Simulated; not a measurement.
PbHfO3 in the cubic perovskite structure, relaxed with r2SCAN. The symmetry is Pm-3m (No. 221, cubic); conventional cell a = 4.132 Å, 14.11 Å³ an atom. Pb is surrounded by 12 O at 2.92 Å; Hf is surrounded by 6 O at 2.07 Å; O is surrounded by 2 Hf at 2.07 Å and 4 Pb at 2.92 Å.

The axes x, y and z are those of this cell:
```yaml
crystal:
  lattice:
    - [4.13200, 0.00000, 0.00000]
    - [0.00000, 4.13200, 0.00000]
    - [0.00000, 0.00000, 4.13200]
  atoms:
    - { symbol: Pb, position: [0.00000, 0.00000, 0.00000] }
    - { symbol: Hf, position: [0.50000, 0.50000, 0.50000] }
    - { symbol: O, position: [0.50000, 0.50000, 0.00000] }
    - { symbol: O, position: [0.50000, 0.00000, 0.50000] }
    - { symbol: O, position: [0.00000, 0.50000, 0.50000] }
```

Unstrained: With HSE06 the gap is 3.505 eV and direct, at X. Meshes: HSE06 4×4×4. Strains are changes of length per length, and xy shears are angles. After each strain the atoms were relaxed again with r2SCAN within the symmetry that the strain leaves, so tilts or polar shifts that break it weren't tested; points keep the names that they have in the unstrained zone. The cell comes from a prototype generator: it can be a known phase or a hypothetical one. Spin polarisation is off.

Problem. Apply xy shear, engineering strain (angle) +2.0 %. How far does the gap move, against the unstrained cell?

Solution. HSE06: the gap goes from 3.505 to 3.486 eV (-0.019 eV); the edges move from X to X → X [(0, 0, 1/2)]; the X points, equivalent before, split by 16 meV, and the conduction bottom lies at those like (0, 0, 1/2); least and direct gap lie within 0.04 eV, so its kind isn't settled.

Problem. Apply isotropic -3.0 % on every length. How far does the gap move, against the unstrained cell?

Solution. HSE06: the gap goes from 3.505 to 3.487 eV (-0.018 eV).

Problem. For epitaxial -1.5 % in the xy plane, how far does the free direction move, and what happens to the gap?

Solution. The normal strain at zero normal stress is +0.86 %, 0.57 of the in-plane strain with the sign turned. HSE06: the gap goes from 3.505 to 3.411 eV (-0.094 eV).

Problem. Estimate what uniaxial -1.5 % along z, other directions held does to the gap.

Solution. HSE06: the gap goes from 3.505 to 3.391 eV (-0.114 eV).

Spin-orbit coupling is left out; in compounds of Pb, Bi, Tl or Hg it can lower a gap by up to about 1 eV, split its edges or invert the bands.

The meshes of the hybrids are coarse, so their gaps aren't converged to the digits shown.

Cost: 5 timed runs behind this (HSE06 single point; inputs of 5 atoms) needed 1.9 to 3 min of wall time each (median 2.3 min), on 4 threads of Intel Xeon at 2.5 GHz (Skylake/Cascade Lake). Launch command: `dft run input.yaml --threads 4 --pin off --max-ram 4608MiB --backend cpu --events-out ev --progress --plain --runs-dir out`. The hosts were shared, so the times are rough. The program was a development build.
